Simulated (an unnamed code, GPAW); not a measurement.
## 2H-WSe2 under Zr2CO2 MXene, AC: converging a work function

Wanted: a convergence study on the slab 2H-WSe2 under Zr2CO2 MXene, AC. Where a layer proves gapped, the work function hangs on where the smearing puts the Fermi level, and the band edges take its place.

Method: unnamed-code plane waves; layer without images along its normal, relaxation of atoms and in-plane cell, with D3(BJ) dispersion, in the first sound run; inputs show where later runs differ, in GPAW 26.7.0 and the unnamed code.

## Step 1: The starting structure

The cell holds 8 atoms: 2 Se, 1 W, 2 O, 2 Zr and 1 C. Cell: a = 3.304 Å, b = 3.304 Å, c = 27.693 Å, α = 90.0°, β = 90.0°, γ = 120.0°. Regions: layer 1: 2H-WSe2, 3 atoms (2 Se and 1 W); layer 2: Zr2CO2 MXene, 5 atoms (2 O, 2 Zr and 1 C). Vacuum lies along c.

## Step 2: Relaxing the atoms

The atoms are relaxed first, since the surface dipole, and with it the work function, follows the positions of the outer layers.

Input file input.yaml:

```yaml
crystal:
  lattice:
    - [3.3045, 0.0, 0.0]
    - [-1.65225, 2.8617809468, 0.0]
    - [0.0, 0.0, 27.6932947311]
  atoms:
    - { symbol: Se, position: [0.3333333333, 0.6666666667, 0.2888785924] }
    - { symbol: W, position: [0.0, 0.0, 0.3564102452] }
    - { symbol: Se, position: [0.3333333333, 0.6666666667, 0.4239418981] }
    - { symbol: O, position: [0.0, 0.0, 0.5322713703] }
    - { symbol: Zr, position: [0.3333333333, 0.6666666667, 0.5748348007] }
    - { symbol: C, position: [0.6666666667, 0.3333333333, 0.6216963889] }
    - { symbol: Zr, position: [0.0, 0.0, 0.6685579771] }
    - { symbol: O, position: [0.3333333333, 0.6666666667, 0.7111214076] }
  periodic: [true, true, false]
kpoints:
  mp_grid: { grid: [12, 12, 1] }
hamiltonian:
  xc: pbe
  dispersion: d3bj
scf:
  occupations: { method: fermi_dirac, width: 0.05 }
relax:
  f_tol: 0.01
  max_steps: 90
  cell: {}
```

The run is started by

```
$ dft run input.yaml --threads 2 --pin off --max-ram 4096MiB --backend cpu --events-out ev --progress --plain --runs-dir out
```

Numbers of over 12 decimals in the logs are rounded to 6 here.

The log of the run:

```text
Warning: crystal.periodic: the lattice vector that does not repeat stood 0.000° off the slab's normal, 27.693 Å along it as the deck builds it. The run solves the slab on a vector along the normal, 47.187 Å long, with every atom where it was (on the deck's vector they left 16.00 Å outside them, and the widest stretch free of ions among them is 3.00 Å). A fractional position that the run reports is one of the run's ce [...]
crystal.periodic: the lattice vector that does not repeat stood 0.000° off the slab's normal, 27.693 Å along it as the deck builds it. The run solves the slab on a vector along the normal, 47.187 Å long, with every atom where it was (on the deck's vector they left 16.00 Å outside them, and the widest stretch free of ions among them is 3.00 Å). A fractional position that the run reports is one of the run's cell, which [...]
Engine: dft, x86_64-unknown-linux-gnu
Pseudopotentials: kind: paw
Pseudopotential: Se, paw, valence charge 16, recommended cutoff 420 eV (normal), Se.paw
Pseudopotential: W, paw, valence charge 14, recommended cutoff 420 eV (normal), W.paw
Pseudopotential: O, paw, valence charge 6, recommended cutoff 420 eV (normal), O.paw
Pseudopotential: Zr, paw, valence charge 12, recommended cutoff 420 eV (normal), Zr.paw
Pseudopotential: C, paw, valence charge 4, recommended cutoff 420 eV (normal), C.paw
Functional definition: PBE
  parameter kappa = 0.804
  parameter beta = 0.066725
  exchange = pbe_x(kappa = kappa, mu = beta*pi^2/3)
  correlation = pbe_c(beta = beta)
Crystal: 8 atoms, lattice volume = 446.232 Å³
Basis set: ecut = 420 eV, 8869 PW (Γ), exchange–correlation on 48×48×640 points (8 copies of the dense FFT grid, shifted against one another)
Bands: 52, of which v1, the nominal top of the filled ones, is band 43 counted from 1 (42 counted from 0)
Symmetry: 6 space group operations
Space group: P3m1 (ITA 156), of the structure as read, at distance tolerance 7.6e-5 Å
k-points: 19 of 144 (time reversal used)
Non-local potential: Se, projectors of the file, l = 0: 2, l = 1: 2, l = 2: 3, l = 3: 1
Non-local potential: W, projectors of the file, l = 0: 3, l = 1: 2, l = 2: 2, l = 3: 1
Non-local potential: O, projectors of the file, l = 0: 2, l = 1: 2, l = 2: 1
Non-local potential: Zr, projectors of the file, l = 0: 3, l = 1: 2, l = 2: 2, l = 3: 2
Non-local potential: C, projectors of the file, l = 0: 2, l = 1: 2, l = 2: 1
PAW form: soft (Blöchl's): semilocal exchange-correlation on the pseudo side does not see the compensation charge
PAW one-centre angular grid: Se, 590 points (default); XC on 64 Gauss nodes
PAW one-centre angular grid: W, 590 points (default); XC on 64 Gauss nodes
PAW one-centre angular grid: O, 110 points (default); XC on 64 Gauss nodes
PAW one-centre angular grid: Zr, 590 points (default); XC on 64 Gauss nodes
PAW one-centre angular grid: C, 110 points (default); XC on 64 Gauss nodes
Initial density: superposition of atomic densities (neutral atoms: chi_scale 0, normalization atom), corrected by the library's trained network
Initial wavefunctions: pseudopotential atomic-orbital guess
Functional: x = pbe(κ = 0.804, μ = 0.219515), c = pbe(β = 0.066725)
SCF iter   1: F=—  HF=-31085.244181 eV  |F-HF|=—  |Δ(HF+E_count)|=         —  Δρ=3.01e-3  dr2=9.21e-1  ethr=1.77e-3  ⟨swp⟩=12.2  Hψ=5513  notcnv=0  defer=4
preconditioner: auto → Resta (q_TF=auto, 2.074 Å⁻¹)  ε∞=2.9  [insulator: Δε(μ)=0.752 eV  Ē_g=8.290 eV  σ=0.050 eV  W_gap=1.00  n_scr=30 (ndim 8)  ℏωp=11.4 eV  f_vac=0.687  D(μ)=0.00/eV (n_scr^D=0)  ε∞_Penn≈2.9  vacuum switching on, ρ_ref=5.0e-3 e/Å³]
SCF iter   2: F=—  HF=-31085.629257 eV  |F-HF|=—  |Δ(HF+E_count)|=   3.85e-1  Δρ=1.13e-2  dr2=4.00e1  ethr=1.07e-3  ⟨swp⟩=4.0  Hψ=1660  notcnv=0  defer=40  recentre
preconditioner: auto → LDOS  [metal: Δε(μ)=0.057 eV  Ē_g=8.350 eV  σ=0.050 eV  W_gap=0.28  n_scr=30 (ndim 8)  ℏωp=11.4 eV  f_vac=0.687  D(μ)=4.71/eV (n_scr^D=20)  β→1.0]
SCF iter   3: F=—  HF=-31085.230956 eV  |F-HF|=—  |Δ(HF+E_count)|=   3.98e-1  Δρ=2.41e-3  dr2=7.73e-1  ethr=1.07e-3  ⟨swp⟩=3.9  Hψ=1560  notcnv=0  defer=37
SCF iter   4: F=—  HF=-31085.199354 eV  |F-HF|=—  |Δ(HF+E_count)|=   3.16e-2  Δρ=2.08e-3  dr2=7.12e-1  ethr=8.99e-4  ⟨swp⟩=1.6  Hψ=1165  notcnv=0  defer=35
SCF iter   5: F=—  HF=-31085.158044 eV  |F-HF|=—  |Δ(HF+E_count)|=   4.13e-2  Δρ=1.09e-3  dr2=3.58e-1  ethr=8.27e-4  ⟨swp⟩=2.3  Hψ=1093  notcnv=0  defer=38
SCF iter   6: F=—  HF=-31085.143389 eV  |F-HF|=—  |Δ(HF+E_count)|=   1.47e-2  Δρ=1.07e-3  dr2=1.50e-1  ethr=4.17e-4  ⟨swp⟩=2.3  Hψ=1438  notcnv=0  defer=43
SCF iter   7: F=—  HF=-31085.139977 eV  |F-HF|=—  |Δ(HF+E_count)|=   3.41e-3  Δρ=4.10e-4  dr2=2.38e-3  ethr=1.75e-4  ⟨swp⟩=1.6  Hψ=1056  notcnv=0  defer=47
SCF iter   8: F=—  HF=-31085.140525 eV  |F-HF|=—  |Δ(HF+E_count)|=   5.49e-4  Δρ=4.62e-4  dr2=1.52e-2  ethr=2.77e-6  ⟨swp⟩=3.3  Hψ=1836  notcnv=0  defer=47
SCF iter   9: F=—  HF=-31085.139899 eV  |F-HF|=—  |Δ(HF+E_count)|=   6.27e-4  Δρ=1.45e-4  dr2=7.49e-4  ethr=2.77e-6  ⟨swp⟩=2.3  Hψ=1293  notcnv=0  defer=47
SCF iter  10: F=—  HF=-31085.139837 eV  |F-HF|=—  |Δ(HF+E_count)|=   6.20e-5  Δρ=5.54e-5  dr2=2.30e-5  ethr=8.71e-7  ⟨swp⟩=2.6  Hψ=1376  notcnv=0  defer=47
SCF iter  11: F=—  HF=-31085.139741 eV  |F-HF|=—  |Δ(HF+E_count)|=   9.57e-5  Δρ=1.16e-5  dr2=2.84e-6  ethr=2.67e-8  ⟨swp⟩=3.2  Hψ=1852  notcnv=0  defer=47
SCF iter  12: F=—  HF=-31085.139742 eV  |F-HF|=—  |Δ(HF+E_count)|=   3.23e-7  Δρ=7.49e-6  dr2=2.96e-6  ethr=3.30e-9  ⟨swp⟩=3.3  Hψ=1755  notcnv=0  defer=47
SCF iter  13: F=—  HF=-31085.139741 eV  |F-HF|=—  |Δ(HF+E_count)|=   4.75e-8  Δρ=2.92e-6  dr2=2.95e-7  ethr=3.30e-9  ⟨swp⟩=2.1  Hψ=1232  notcnv=0  defer=47
SCF iter  14: F=-31085.139741 eV  HF=-31085.139741 eV  |F-HF|=1.27e-8  |Δ(HF+E_count)|=   8.88e-9  Δρ=1.44e-6  dr2=3.94e-8  ethr=1.16e-10  ⟨swp⟩=7.0  Hψ=4212  notcnv=0
SCF 1 converged in 14 iterations: F = -31085.139741 eV  dr2 = 3.94e-8
  greatest PAW one-centre occupation: 1.000 electrons in one spin orbital (limit 2), on the Se atom at site 2 (counted from 0), in its partial waves of l = 2
relax step   1: F+E_penalty+E_count = -31085.13974148 eV  Δ(F+E_penalty+E_count) = +0.000e0 eV  max|allowed force component| = 4.809e0 eV/Å  Δτ_max = 0.0000 Å  P = -12.267 N/m  Ω = 446.232 Å³  fix = [c, alpha, beta]  reactions: c -0.000 N/m  (14 SCF iters, dr2 threshold 1.00e-7 eV, accepted)
Crystal: 8 atoms, lattice volume = 441.168 Å³
Basis set: ecut = 420 eV, 8809 PW (Γ), exchange–correlation on 48×48×640 points (8 copies of the dense FFT grid, shifted against one another)
Initial density: handed on by an earlier stage of this run
[...]
SCF iter  10: F=—  HF=-31086.579893 eV  |F-HF|=—  |Δ(HF+E_count)|=   1.73e-7  Δρ=1.17e-5  dr2=9.57e-7  ethr=9.30e-10  ⟨swp⟩=7.2  Hψ=4482  notcnv=0
SCF iter  11: F=-31086.579892 eV  HF=-31086.579892 eV  |F-HF|=1.72e-9  |Δ(HF+E_count)|=   4.62e-8  Δρ=3.88e-6  dr2=7.70e-8  ethr=9.30e-10  ⟨swp⟩=5.4  Hψ=3427  notcnv=0
SCF 3 converged in 11 iterations: F = -31086.579892 eV  dr2 = 7.70e-8
relax step   3: F+E_penalty+E_count = -31086.57989249 eV  Δ(F+E_penalty+E_count) = -6.524e-2 eV  max|allowed force component| = 2.869e-1 eV/Å  Δτ_max = 0.1928 Å  P = -4.018 N/m  Ω = 451.702 Å³  energy of the carried Pulay correction = -2.284e-3 eV  fix = [c, alpha, beta]  reactions: c -0.000 N/m  (11 SCF iters, dr2 threshold 8.00e-7 eV, accepted)
[...]
relax step   4: F+E_penalty+E_count = -31086.65991982 eV  Δ(F+E_penalty+E_count) = -8.003e-2 eV  max|allowed force component| = 1.764e-1 eV/Å  Δτ_max = 0.1928 Å  P = -0.954 N/m  Ω = 442.990 Å³  energy of the carried Pulay correction = +1.367e-3 eV  fix = [c, alpha, beta]  reactions: c -0.000 N/m  (10 SCF iters, dr2 threshold 8.00e-7 eV, accepted)
[...]
relax step   5: F+E_penalty+E_count = -31086.66154989 eV  Δ(F+E_penalty+E_count) = -1.630e-3 eV  max|allowed force component| = 1.500e-1 eV/Å  Δτ_max = 0.1951 Å  P = +0.393 N/m  Ω = 442.255 Å³  energy of the carried Pulay correction = +1.678e-3 eV  fix = [c, alpha, beta]  reactions: c +0.000 N/m  (10 SCF iters, dr2 threshold 8.00e-7 eV, accepted)
[...]
relax step   6: F+E_penalty+E_count = -31086.66457324 eV  Δ(F+E_penalty+E_count) = -3.023e-3 eV  max|allowed force component| = 1.114e-1 eV/Å  Δτ_max = 0.0242 Å  P = +0.244 N/m  Ω = 442.604 Å³  energy of the carried Pulay correction = +1.530e-3 eV  fix = [c, alpha, beta]  reactions: c +0.000 N/m  (9 SCF iters, dr2 threshold 8.00e-7 eV, accepted)
[...]
relax step   7: F+E_penalty+E_count = -31086.66784722 eV  Δ(F+E_penalty+E_count) = -3.274e-3 eV  max|allowed force component| = 2.473e-2 eV/Å  Δτ_max = 0.0451 Å  P = -0.012 N/m  Ω = 442.855 Å³  energy of the carried Pulay correction = +1.424e-3 eV  fix = [c, alpha, beta]  reactions: c -0.000 N/m  (8 SCF iters, dr2 threshold 7.75e-7 eV, accepted)
[...]
relax step   8: F+E_penalty+E_count = -31086.66813606 eV  Δ(F+E_penalty+E_count) = -2.888e-4 eV  max|allowed force component| = 9.496e-3 eV/Å  Δτ_max = 0.0168 Å  P = -0.026 N/m  Ω = 442.755 Å³  energy of the carried Pulay correction = +1.466e-3 eV  fix = [c, alpha, beta]  reactions: c -0.000 N/m  (9 SCF iters, dr2 threshold 3.82e-8 eV, accepted)
Initial wavefunctions: pseudopotential atomic-orbital guess (no wavefunctions were taken with the density)
iter 1 solved again at ethr=8.91e-8 eV; its pass at ethr=3.10e-3 eV (dr2=7.66e-5 eV) is discarded
SCF iter   1: F=—  HF=-31086.666810 eV  |F-HF|=—  |Δ(HF+E_count)|=         —  Δρ=2.16e-5  dr2=3.34e-7  ethr=8.91e-8  ⟨swp⟩=6.9  Hψ=10441  notcnv=0
preconditioner: auto → Resta (q_TF=auto, 2.076 Å⁻¹)  ε∞=2.6  [insulator: Δε(μ)=0.925 eV  Ē_g=9.036 eV  σ=0.050 eV  W_gap=1.00  n_scr=30 (ndim 8)  ℏωp=11.4 eV  f_vac=0.706  D(μ)=0.00/eV (n_scr^D=0)  ε∞_Penn≈2.6  vacuum switching on, ρ_ref=5.9e-3 e/Å³]
SCF iter   2: F=—  HF=-31086.666694 eV  |F-HF|=—  |Δ(HF+E_count)|=   1.15e-4  Δρ=1.08e-5  dr2=1.72e-7  ethr=3.89e-10  ⟨swp⟩=4.2  Hψ=2767  notcnv=0
SCF iter   3: F=—  HF=-31086.666694 eV  |F-HF|=—  |Δ(HF+E_count)|=   1.23e-7  Δρ=5.97e-6  dr2=7.82e-8  ethr=1.99e-10  ⟨swp⟩=2.9  Hψ=1626  notcnv=0
SCF iter   4: F=—  HF=-31086.666694 eV  |F-HF|=—  |Δ(HF+E_count)|=   3.34e-8  Δρ=1.22e-6  dr2=2.55e-8  ethr=9.10e-11  ⟨swp⟩=3.0  Hψ=1732  notcnv=0
SCF iter   5: F=—  HF=-31086.666694 eV  |F-HF|=—  |Δ(HF+E_count)|=   1.17e-9  Δρ=4.77e-7  dr2=8.35e-10  ethr=2.96e-11  ⟨swp⟩=3.0  Hψ=1406  notcnv=0
SCF iter   6: F=—  HF=-31086.666694 eV  |F-HF|=—  |Δ(HF+E_count)|=  4.29e-10  Δρ=2.25e-7  dr2=1.19e-10  ethr=1.00e-12  ⟨swp⟩=3.5  Hψ=1928  notcnv=0
SCF iter   7: F=—  HF=-31086.666694 eV  |F-HF|=—  |Δ(HF+E_count)|=  9.09e-11  Δρ=8.33e-8  dr2=2.60e-11  ethr=1.00e-12  ⟨swp⟩=1.5  Hψ=1071  notcnv=0
SCF iter   8: F=—  HF=-31086.666694 eV  |F-HF|=—  |Δ(HF+E_count)|=  1.93e-10  Δρ=4.12e-8  dr2=2.91e-11  ethr=1.00e-12  ⟨swp⟩=10.3  Hψ=6225  notcnv=0
SCF iter   9: F=-31086.666694 eV  HF=-31086.666694 eV  |F-HF|=1.10e-9  |Δ(HF+E_count)|=  2.66e-10  Δρ=1.75e-8  dr2=2.15e-12  ethr=1.00e-12  ⟨swp⟩=8.0  Hψ=5353  notcnv=0
SCF 9 converged in 9 iterations: F = -31086.666694 eV  dr2 = 2.15e-12
relax step   9: F+E_penalty+E_count = -31086.66669428 eV  Δ(F+E_penalty+E_count) = +1.442e-3 eV  max|allowed force component| = 9.491e-3 eV/Å  Δτ_max = 0.0000 Å  P = -0.046 N/m  Ω = 442.755 Å³  fix = [c, alpha, beta]  reactions: c -0.000 N/m  stress off target by 4.57e-2 N/m on what of the cell is left free  SCF on the basis re-selected at this cell (its energy is not comparable with the rows above)  (9 SCF iters)
basis re-selected at this cell: Δ(F+E_penalty+E_count) = +1.442e-3 eV, ΔP = -0.019 N/m vs the last step (what re-selecting the basis moved, of the pressure what is left beyond the Pulay correction that the steps carried, after the strain that the cell walked since its last selection, with what the two solves' SCF thresholds leave and, on support functions, any second-order correction that the steps lacked; it is no m [...]
SCF converged after 9 iterations
Free energy (F): -31086.666694 eV
Harris-Foulkes:  -31086.666694 eV  (|F-HF|=1.10e-9)
Internal energy: -31086.666688 eV  (E = F + TS)
E sigma→0 (E₀):  -31086.666691 eV
Entropy (-TS):   -0.000006 eV (-0.001 meV/atom)
Fermi energy:    -4.761366 eV
--- Per-component energies (eV) ---
  E_band       = -2542.385084
  E_kinetic    = 1798.907961
  E_local      = -544248.829617  (includes V_loc(G=0)·N_el)
  E_nonlocal   = -914.311380
  E_hartree    = 270908.078666
  E_xc         = -999.203122
  E_vxc        = -1071.272117  (∫ρ·V_xc dr)
  E_paw        = -18706.153870  (= ΣΔE_a)
  E_vpaw       = 76.959056  (= ΣTr[D̂ρ^β])
  E_aug_tail   = 0.003716  (compensation charges beyond the density's cutoff)
  E_ewald      = 261077.273095
  E_disp       = -2.432136  (pairwise vdW)
  E_smearing   = -0.000006  (= −TS)
  E_closure    = -0.000000  (closes the sum)
  Σ components = -31086.666694   (vs F -31086.666694, Δ=0.00e0)
--- Forces (eV/Å), atoms counted from 1 ---
  atom   1  Se    -0.00000000     0.00000000     0.00560196
  atom   2  W      0.00000000    -0.00000000    -0.00784608
  atom   3  Se    -0.00000000     0.00000000    -0.00000276
  atom   4  O      0.00000000    -0.00000000     0.00650073
  atom   5  Zr     0.00000000    -0.00000000    -0.00862482
  atom   6  C      0.00000000    -0.00000000     0.00949129
  atom   7  Zr    -0.00000000     0.00000000    -0.00720555
  atom   8  O     -0.00000000     0.00000000     0.00208565
  max |Σ_I F_I| component: 4.21e-7 eV/Å
--- 2D stress c σ (N/m, compression-positive) ---
       -0.045650       0.000000      -0.000000
        0.000000      -0.045650      -0.000000
       -0.000000      -0.000000      -0.000000
  P = ½ c Tr σ = -0.0457 N/m
--- Relaxed structure (8 steps of the walk, 8 accepted, 1 SCFs on fresh bases) ---
  F+E_penalty+E_count = -31086.66669428 eV   max|allowed force component| = 9.491e-3 eV/Å   (the final SCF, on the basis selected at the relaxed cell)
  cell:  # Å, volume = 442.7552 Å³
    - [3.291601, 0, 0]
    - [-1.645801, 2.850610, 0]
    - [0, 0, 47.186589]
  atoms:
    - { symbol: Se, position: [0.333333, 0.666667, 0.181743] }
    - { symbol: W, position: [-1.11515733355469e-18, -9.251858538004438e-18, 0.217400] }
    - { symbol: Se, position: [0.333333, 0.666667, 0.252918] }
    - { symbol: O, position: [-2.133956403631903e-17, -9.251858538004464e-18, 0.311043] }
    - { symbol: Zr, position: [0.333333, 0.666667, 0.330387] }
    - { symbol: C, position: [0.666667, 0.333333, 0.359905] }
    - { symbol: Zr, position: [-2.4701033033176204e-17, -9.251858538004448e-18, 0.389438] }
    - { symbol: O, position: [0.333333, 0.666667, 0.409022] }
```

Run time: 4.9 min. Hardware: 2 threads of Intel Xeon Platinum 8259CL at 2.50GHz (Skylake/Cascade Lake), shared host; peak memory 0.94 GiB.

Relaxation path:

| step | energy less that of the first step (eV) | largest force component (eV/Å) | volume (Å³) |
| --- | --- | --- | --- |
| 1 | 0.0000 | 4.8089 | 446.23 |
| 2 | -1.3749 | 1.6014 | 441.17 |
| 3 | -1.4402 | 0.2869 | 451.70 |
| 4 | -1.5202 | 0.1764 | 442.99 |
| 5 | -1.5218 | 0.1500 | 442.25 |
| 6 | -1.5248 | 0.1114 | 442.60 |
| 7 | -1.5281 | 0.0247 | 442.86 |
| 8 | -1.5284 | 0.0095 | 442.76 |
| 9* | -1.5270 | 0.0095 | 442.76 |

Relaxation steps marked * repeat the geometry before them on a plane-wave basis chosen anew for their cell, so energy and pressure can jump there.

The run keeps the 6 symmetry operations that it works with, so distortions that break them were not tested.

| cell as run | before | after | change |
| --- | --- | --- | --- |
| a (Å) | 3.304 | 3.292 | -0.4 % |
| b (Å) | 3.304 | 3.292 | -0.4 % |

The atoms that moved most (Å, along periodic axes as changes of fractional coordinates times the final cell, across vacuum about the mean position):

| atom | dx | dy | dz | length |
| --- | --- | --- | --- | --- |
| Se1 | 0.000 | 0.000 | 0.576 | 0.576 |
| O8 | 0.000 | 0.000 | -0.393 | 0.393 |
| W2 | 0.000 | 0.000 | 0.388 | 0.388 |
| Zr5 | 0.000 | 0.000 | -0.329 | 0.329 |
| C6 | 0.000 | 0.000 | -0.234 | 0.234 |
| Se3 | 0.000 | 0.000 | 0.194 | 0.194 |
| Zr7 | 0.000 | 0.000 | -0.138 | 0.138 |
| O4 | 0.000 | 0.000 | -0.063 | 0.063 |

Numbers from this step:

* free energy: -31086.6667 eV
* gap by band count: 0.9245 eV
* symmetry operations: 6

The relaxation lowered the energy of the cell by 1.53 eV.

(Continued in part 2 of 3.)

[Logs are printed without paths, hosts, clocks, repeated set-up lines and the standing remarks that a program may print on its own settings, such as how far it seeks lower states.]

[Hosts, paths, dates, database ids (printed as entryN), source tags and the programs' standing remarks are cut or masked in the printed files.]
